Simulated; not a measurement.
## Equation of state of osmium, dhcp

All numbers below come from an electronic-structure code, DFT, LDA (PW92), plane waves (420 eV) with PAW, scalar-relativistic. (PAW data from PBE, frozen cores regenerated.)

The cell is scaled uniformly from the relaxed one, with fractional coordinates and shape fixed. Energies are extrapolated to zero smearing, pressures are those at the given smearing. Magnetic state: spin not included.

| V (Å³/atom) | E − E₀ (meV/atom) | P (GPa) |
| --- | --- | --- |
| 12.102 | 343.4 | 75.92 |
| 12.652 | 139.3 | 44.60 |
| 13.202 | 31.3 | 19.67 |
| 13.752 | -0.1 | -0.18 |
| 14.302 | 29.5 | -15.96 |
| 14.853 | 107.4 | -28.46 |
| 15.403 | 223.6 | -38.31 |

(1) Fit a third-order Birch-Murnaghan equation.

## Answers

(1) V₀ = 13.74 Å³/atom, B₀ = 443 GPa, B₀′ = 4.7.

Cost: 7 timed runs behind this (inputs of 4 atoms) took 1.2 to 1.7 s of wall time each (median 1.3 s), on 2 threads (processor not recorded). The program was a development build.
